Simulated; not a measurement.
Equation of state of rhodium, diamond

Level of theory: DFT, RPBE, plane waves (420 eV) with PAW, scalar-relativistic. The PAW files were generated under PBE, with cores re-solved for the functional.

The cell is scaled uniformly from the relaxed one, with fractional coordinates and shape fixed. Energies are extrapolated to zero smearing, pressures are those at the given smearing. Magnetic state: spin not included.

| V (Å³/atom) | E − E₀ (meV/atom) | P (GPa) |
| --- | --- | --- |
| 18.934 | 136.2 | 20.28 |
| 19.794 | 53.0 | 11.74 |
| 20.655 | 10.6 | 5.07 |
| 21.516 | 0.1 | -0.11 |
| 22.376 | 14.3 | -4.13 |
| 23.237 | 47.5 | -7.24 |
| 24.098 | 95.3 | -9.61 |

**Question.** Fit a third-order Birch-Murnaghan equation.

**Answer.** V₀ = 21.42 Å³/atom, B₀ = 117 GPa, B₀′ = 5.3.

Timing: 7 timed runs behind this (RPBE equation of state; inputs of 2 atoms) took 1.2 to 1.7 s of wall time each (median 1.3 s), on 2 threads of Arm Neoverse V1. The hosts were shared, so the times are rough. The program was a development build.
